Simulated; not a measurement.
## PbI2 in the fluorite structure

Computed with an electronic-structure code (plane waves, PAW, 420 eV cutoff): PBEsol, scalar-relativistic, no spin polarisation, 8×8×8 k-mesh; PAW files: the program's generated set soft_2.

```
Pb I
1.0
     0.00000    3.89474    3.89474
     3.89474    0.00000    3.89474
     3.89474    3.89474    0.00000
Pb I
1 2
Cartesian
  0.0000 0.0000 0.0000
  1.9474 1.9474 1.9474
  5.8421 5.8421 5.8421
```

The start was a prototype's sites filled with these elements. The Crystallography Open Database lists the compound in space groups P-3m1, R-3m, P63mc, so this is a trial structure.

Problem. What is the high-frequency dielectric tensor ε∞ (density-functional perturbation theory, local fields included)?

Solution. 7.70 (isotropic)

Problem. What is the static dielectric tensor, the lattice's part included?

Solution. 40.46 (isotropic)

Problem. Give the Born effective charges (a third of the trace, site by site).

Solution. Pb 4.12; I -2.06 e.

Problem. List the optical modes at the zone centre without the LO–TO term, with degeneracy and infrared intensity.

Solution. 
```json
{"ω (cm⁻¹)": "44", "degeneracy": "3", "IR intensity ((D/Å)²/u)": "10.32"}
{"ω (cm⁻¹)": "88", "degeneracy": "3", "IR intensity ((D/Å)²/u)": "0.00"}
```

Problem. Where do the optical modes lie for q → 0 along (0.00, 0.00, 1.00), with the long-range field?

Solution. 44 (×2), 88 (×3), 100 cm⁻¹.

Problem. Where do the optical modes lie for q → 0 along (0.00, 1.00, 0.00), with the long-range field?

Solution. 44 (×2), 88 (×3), 100 cm⁻¹.

An ε∞ of 7.70 means a refractive index of √ε∞ = 2.78 below the gap, far above the lattice modes.

With one infrared-active mode the Lyddane–Sachs–Teller relation ties the modes to the static constant, ε0 = 40.46, which is built from the same mode and Born charges: ω_LO = ω_TO √(ε0/ε∞) = 43.5 × √(40.46/7.70) = 100 cm⁻¹, and the run has a mode at 100 cm⁻¹.

The mean Born charge of Pb is 4.12 against a formal +2. It exceeds the formal charge because moving the ion changes its mixing with the anions' p states, and electrons flow along the bond.

Semilocal functionals make the gap too small and so ε∞ somewhat too large. Spin–orbit coupling, which matters for such heavy elements, is left out.

Time and hardware: the PBEsol phonon run behind this took 65 s of wall time on 4 threads of Arm Neoverse V2, with a peak memory of 1.6 GiB. The command was `dft run input.yaml --threads 4 --pin off --max-ram 8192MiB --backend cpu --events-out ev --progress --plain --runs-dir out`. The host was shared with other jobs. The program was a development build.
